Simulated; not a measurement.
# Rb$_{3}$ScCl$_{6}$: input and output

input.yaml

```yaml
crystal:
  lattice:
    - [0.10303209, 5.32878432, 5.20271472]
    - [5.25848175, 0.13223616, 5.17350965]
    - [5.31035908, 5.35145758, 0.08035884]
  atoms:
    - { symbol: Rb, position: [0.232111, 0.253005, 0.269532] }
    - { symbol: Rb, position: [0.741239, 0.746121, 0.753123] }
    - { symbol: Rb, position: [0.492261, 0.487488, 0.516321] }
    - { symbol: Cl, position: [0.220852, 0.777198, 0.774562] }
    - { symbol: Cl, position: [0.775059, 0.21664, 0.756538] }
    - { symbol: Cl, position: [0.76801, 0.215944, 0.23413] }
    - { symbol: Cl, position: [0.215208, 0.776671, 0.231489] }
    - { symbol: Cl, position: [0.757063, 0.781621, 0.242744] }
    - { symbol: Cl, position: [0.2454, 0.204659, 0.774386] }
    - { symbol: Sc, position: [0.973803, 0.992248, 0.017849] }
kpoints:
  mp_grid: { grid: [3, 3, 3], shift: [0.5, 0.5, 0.5] }
magnetization:
  spin_polarized: false
scf:
  occupations: { method: fermi_dirac }
  lower_state_search: "off"
  max_iter: 200
hamiltonian:
  pseudopotentials: { kind: paw }
  xc: r2scan
basis:
  ecutwfc: 500
  fft_grid_basis: typed
output:
  forces: true
  stress: true
  eigenvalues: true
  bader: true
  populations: true
  elf: true
  write_potential: true
  volumetric_format: npy
  dos:
    e_range: [-12, 8]
    de: 0.05
    projected: { site_lists: { Cl: [Cl], Rb: [Rb], Sc: [Sc] } }
checkpoint:
  read: saved_state
```

The saved state is an earlier solution for the same cell, perhaps on another mesh. 

Output (shortened):

```
Pseudopotentials: kind: paw
Pseudopotential: Rb, paw, valence charge 9, recommended cutoff 500 eV (meta_gga), Rb.paw
Pseudopotential: Cl, paw, valence charge 7, recommended cutoff 500 eV (meta_gga), Cl.paw
Pseudopotential: Sc, paw, valence charge 11, recommended cutoff 500 eV (meta_gga), Sc.paw
Functional definition: r2SCAN
  exchange = r2scan_x(k0 = k0, k1 = k1, a1 = a1)
  correlation = r2scan_c
Crystal: 10 atoms, lattice volume = 284.049 Å³
Basis set: ecut = 500 eV, 7227 PW (Γ), exchange–correlation on 240×216×240 points (64 copies of the dense FFT grid, shifted against one another)
Bands: 50, of which v1, the nominal top of the filled ones, is band 40 counted from 1 (39 counted from 0)
Symmetry: 1 space group operations
Space group: P1 (ITA 1), of the structure as read, at distance tolerance 6.6e-5 Å
k-points: 14 of 27 (time reversal used)
Initial density: read from a saved state, or passed on in memory by an earlier SCF of this step, an earlier step, the calling program or the single point that the run made first
Functional: x = r2scan, c = r2scan; τ floored in thin density (d = 2e-4 eV/Å³)
SCF iter   1: F=-18497.7747 eV  Δρ=5.09e-4  dr2=1.97e-4  dr2_τ=2.69e-4
SCF iter   2: F=-18497.7749 eV  Δρ=2.61e-4  dr2=3.89e-5  dr2_τ=6.07e-5
SCF iter   3: F=-18497.7748 eV  Δρ=6.62e-5  dr2=5.78e-6  dr2_τ=3.82e-6
SCF iter   4: F=-18497.7748 eV  Δρ=1.16e-5  dr2=4.29e-7  dr2_τ=5.59e-8
SCF iter   5: F=-18497.7748 eV  Δρ=3.60e-6  dr2=3.27e-8  dr2_τ=1.01e-8
Free energy (F): -18497.7748 eV
Harris-Foulkes:  -18497.7748 eV  (|F-HF|=2.87e-8)
Internal energy: -18497.7748 eV  (E = F + TS)
E sigma→0 (E₀):  -18497.7748 eV
Fermi energy:    4.7032 eV
--- Stress (GPa, compression-positive) ---
        6.2182      -0.5868       0.4299
       -0.5868       5.0533      -0.3186
        0.4299      -0.3186       8.3787
  P = ⅓ Tr σ = 6.5501 GPa (65.501 kbar)
--- Bader charges: 10 sites ---
  site symbol  charge [e]  shift [e]
     0     Rb      0.8976     0.0000
     1     Rb      0.8975     0.0000
     2     Rb      0.8127     0.0000
     3     Cl     -0.7722     0.0000
     4     Cl     -0.7750     0.0001
     5     Cl     -0.7497     0.0001
     6     Cl     -0.7713     0.0000
     7     Cl     -0.7164     0.0004
     8     Cl     -0.7867     0.0001
     9     Sc      1.9636     0.0003
```

Origin: a known structure type with other elements, at an estimated volume, so it need not be a known compound. Caveats: atoms or cell far from equilibrium.

Timing: the run behind this (10 atoms in its input) took 2.2 min on one thread (processor not recorded). The program was a development build.
